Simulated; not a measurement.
SiO$_{2}$: a scan of SCF settings

SiO$_{2}$ is taken as a thin unrelaxed slab with vacuum, 12 atoms in the cell.

```xyz
12
Lattice="4.8881 0.0000 0.0000 -0.0548 4.7280 0.0000 0.0000 0.0000 18.7727" Properties=species:S:1:pos:R:3 pbc="T T T"
Si    1.6761    1.7224    2.4905
Si    0.7717    4.1589    3.8170
Si    3.3067    3.3135    5.4051
Si    4.2542    0.6550    0.8240
O     1.1709    1.0089    3.7147
O     1.5829    3.4912    5.4506
O     3.7214    3.9643    0.8003
O     3.1207    1.3408    2.1067
O     3.6810    1.9100    5.7674
O     4.1226    3.6912    4.2089
O     1.3080    3.2172    2.4498
O     0.8638    1.1206    0.7628
```

Atoms are numbered from 1 in the order listed.

Computed with an electronic-structure code, DFT, LDA, PAW, plane waves, scalar-relativistic.

```json
{
  "Plane-wave cutoff": "420 eV",
  "k-point mesh": "5×5×1 (Γ-centred)",
  "Occupations": "Fermi–Dirac smearing, 0.02 eV",
  "Valence electrons": "64",
  "Spin": "off"
}
```

The starting density is a sum of atomic densities corrected by a trained network, so it is already close to self-consistency.

Command:
```sh
dft run input.yaml --threads 2 --pin off --max-ram 5120MiB --backend cpu --events-out ev --progress --plain --runs-dir out
```

Machine: 2 threads of Arm Neoverse V2 (shared host).

One run per row. The search for lower states is off throughout, and rows that name a mixer don't switch to direct minimisation unless they say so. “A, then B” is a new run with the settings A changed by B. Counts include iterations that the program adds to test a close or to solve more bands, and some failed runs stop two short of their limit.

```csv
settings,iteration limit,outcome,wall time (s),result against the default run
default SCF settings,default,converged in 9 iterations,11,reference
"linear mixing, β 0.2, no preconditioner",80,converged in 27 iterations,18,the same free energy
"Anderson, β 1.0, backtracking line search",80,converged in 9 iterations,15,the same free energy
direct minimisation,150,converged in 8 iterations,52,the same free energy
mesh with a zero,default,input refused,0.07,invalid value for `kpoints.mp_grid.grid`: each dimension must be in 1..=255
"Anderson, β 1.0, history 4, no preconditioner",80,converged in 21 iterations,21,the same free energy
iteration limit 5,5,not converged after 5 iterations,9.3,cut off early
"iteration limit 5, then iteration limit raised to 200",200,converged in 9 iterations,11,the same free energy
"Gaussian smearing, width 0.8 eV",80,converged in 8 iterations,11,"free energy shifted by -1.8 meV/atom, zero-width estimate shifted by +3.5 meV/atom, so these numbers say nothing of the material, forces change by up to 0.234 eV/Å"
"linear mixing, β 0.7, Kerker",80,not converged after 80 iterations,61,slow
"linear mixing, β 0.7, Kerker, then a switch to direct minimisation allowed after 20 iterations, with a limit of 80",80,converged in 25 iterations,55,the same free energy
"linear mixing, β 0.7, Kerker, then β lowered to 0.175",80,not converged after 80 iterations,41,slow
"linear mixing, β 0.7, Kerker, then iteration limit raised to 200",200,not converged after 200 iterations,150,slow
"linear mixing, β 0.7, Kerker, then mixing history raised to 8",80,converged in 25 iterations,20,the same free energy
"Broyden, β 0.9, history 16, no preconditioner",80,converged in 11 iterations,13,the same free energy
1 band beyond the filled ones,80,converged in 9 iterations,10,the same free energy
```

With the default settings (MSR1 mixing, preconditioner Resta) the run converges, without spin polarisation. At the default threshold and band count the same state takes 8 iterations at best (“direct minimisation”) and 27 at worst (“linear mixing, β 0.2, no preconditioner”). 5 of 16 runs gave no result.
